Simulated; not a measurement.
Method: DFT PBE, scalar-relativistic, plane waves, PAW. Cutoff 420 eV, Γ-centred meshes of about 0.25 Å⁻¹ or finer for metals and 0.3 Å⁻¹ for insulators (2π included), Gaussian smearing. No spin polarisation.

Temperature and zero-point effects are left out.

Two forms of Al₄GaRu₂ were relaxed alike.

A.

```yaml
crystal:
  lattice:
    - [8.69002, 0.00000, 0.00000]
    - [0.00000, 8.69002, 0.00000]
    - [0.00000, 0.00000, 2.83705]
  atoms:
    - { symbol: Al, position: [0.79466, 0.06490, 0.00000] }
    - { symbol: Al, position: [0.43510, 0.70534, 0.00000] }
    - { symbol: Al, position: [0.20534, 0.93510, 0.00000] }
    - { symbol: Al, position: [0.56490, 0.29466, 0.00000] }
    - { symbol: Al, position: [0.93510, 0.79466, 0.00000] }
    - { symbol: Al, position: [0.06490, 0.20534, 0.00000] }
    - { symbol: Al, position: [0.29466, 0.43510, 0.00000] }
    - { symbol: Al, position: [0.70534, 0.56490, 0.00000] }
    - { symbol: Ga, position: [0.50000, 0.00000, 0.00000] }
    - { symbol: Ga, position: [0.00000, 0.50000, 0.00000] }
    - { symbol: Ru, position: [0.67841, 0.82159, 0.50000] }
    - { symbol: Ru, position: [0.32159, 0.17841, 0.50000] }
    - { symbol: Ru, position: [0.17841, 0.67841, 0.50000] }
    - { symbol: Ru, position: [0.82159, 0.32159, 0.50000] }
```

B.

```yaml
crystal:
  lattice:
    - [3.36976, -3.76554, 0.00000]
    - [3.36976, 3.76554, 0.00000]
    - [-0.23330, 0.00000, 4.37627]
  atoms:
    - { symbol: Al, position: [0.34466, 0.97466, 0.25608] }
    - { symbol: Al, position: [0.65534, 0.02534, 0.74392] }
    - { symbol: Al, position: [0.02534, 0.65534, 0.74392] }
    - { symbol: Al, position: [0.97466, 0.34466, 0.25608] }
    - { symbol: Ga, position: [0.50000, 0.50000, 0.00000] }
    - { symbol: Ru, position: [0.83734, 0.83734, 0.24234] }
    - { symbol: Ru, position: [0.16266, 0.16266, 0.75766] }
```

Question: Which would you expect to be lower, and how large is the difference?

Answer: B is lower, by 169 meV/atom. A has space group P4/mbm (No. 127), 15.3 Å³/atom and no gap on its mesh; B has space group C2/m (No. 12), 15.9 Å³/atom and no gap. Counting all near atoms (those within 1.25 times the shortest distance at each site; a plus sign parts nearer from farther groups), A has Al 10, Ga 10, Ru 12 and B has Al 11, Ga 2+8, Ru 9+1. The lower one is the more open, so pressure narrows the difference. In A, Al is surrounded by 1 Ga at 2.62 Å, 2 Al at 2.65 Å, 4 Ru at 2.65–2.74 Å and 3 Al at 2.82–2.84 Å; Ga is surrounded by 4 Ru at 2.61 Å, 4 Al at 2.62 Å and 2 Ga at 2.84 Å; Ru is surrounded by 2 Ga at 2.61 Å, 8 Al at 2.65–2.74 Å and 2 Ru at 2.84 Å. In B, Al is surrounded by 4 Ru at 2.58–2.66 Å, 1 Al at 2.60 Å, 2 Al at 2.79 Å, 2 Ga at 2.81–2.96 Å and 2 Al at 3.03–3.11 Å; Ga has 2 Ru at 2.46 Å and 8 Al at 2.81–2.96 Å; Ru is surrounded by 1 Ga at 2.46 Å, 8 Al at 2.58–2.66 Å and 2 Ru at 3.06–3.13 Å. Both come from trial cells of a structure search.

Trial moments fell under 0.15 μB along the way in P4/mbm and C2/m; another start might hold them. With atoms moved at random, B came back. A had no clear such test and can be a saddle point.

Wall time of the runs, where recorded: PBE single point (2 runs, 7 to 14 atoms), 25 to 54 s each on one thread; PBE cell relaxation (2 runs, 7 to 14 atoms), 1.7 to 3.3 min each on one thread; PBE phonon run, 5.7 min on 3 threads. They ran on Arm Neoverse V1. Launch command of the longest: `dft run input.yaml --threads 3 --pin off --max-ram 7680MiB --backend cpu --events-out ev --progress --plain --runs-dir out`. This isn't a like-for-like benchmark. The hosts were shared with other jobs. The program was a development build.
